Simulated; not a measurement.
**Thermal properties of SiO₂ from its phonons**

The calculation used an electronic-structure code, DFT PBE+D3(BJ), scalar-relativistic, plane waves, PAW. Plane waves to 420 eV; Γ-centred k mesh 12×12×4; fixed occupations. No spin polarisation. Phonons by linear response, acoustic sum rule imposed.

Equilibrium structure at this level:
```cif
data_structure
_symmetry_space_group_name_H-M 'P6_3mc'
_symmetry_Int_Tables_number 186
_cell_length_a 2.6870
_cell_length_b 2.6870
_cell_length_c 9.1721
_cell_angle_alpha 90.000
_cell_angle_beta 90.000
_cell_angle_gamma 120.000
_cell_volume 57.35
loop_
_atom_site_label
_atom_site_type_symbol
_atom_site_symmetry_multiplicity
_atom_site_Wyckoff_symbol
_atom_site_fract_x
_atom_site_fract_y
_atom_site_fract_z
_atom_site_occupancy
Si1 Si 2 b 0.66667 0.33333 0.10425 1
O1 O 2 b 0.33333 0.66667 0.20406 1
O2 O 2 a 0.00000 0.00000 0.00449 1
```

The structure comes from a generated guess, relaxed at this level; another structure or a mixture of phases may lie lower. The q mesh is coarse, so values between its points are rough. Modes under 40 cm⁻¹ are poorly fixed.

Force constants from linear response on a 3×3×1 q mesh, interpolated to a fine mesh.

Problem. Give the zero-point energy per atom.

Solution. 102.0 meV.

Problem. How large are the vibrational entropy and heat capacity at 300 K?

Solution. S = 1.17 k_B and C_V = 1.74 k_B per atom, 58 % of the Dulong–Petit value.

Problem. Tabulate them against temperature.

Solution.
```csv
T (K),F_vib (meV/atom),S (k_B/atom),C_V (k_B/atom)
100,101.5,0.16,0.31
200,98.4,0.60,1.08
300,90.8,1.17,1.74
400,78.2,1.73,2.16
500,61.0,2.25,2.41
600,39.7,2.70,2.57
700,14.6,3.11,2.67
800,-13.7,3.47,2.74
900,-45.0,3.79,2.80
1000,-79.0,4.09,2.83
```

The PBE+D3(BJ) phonon run behind this took 6.1 min on one thread of AMD EPYC 9R45 (Zen 5), with a peak memory of 1.2 GiB. Command: `dft run input.yaml --threads 1 --pin off --max-ram 2560MiB --backend cpu --events-out ev --progress --plain --runs-dir out`. The host was shared, so the time is rough. The program was a development build.
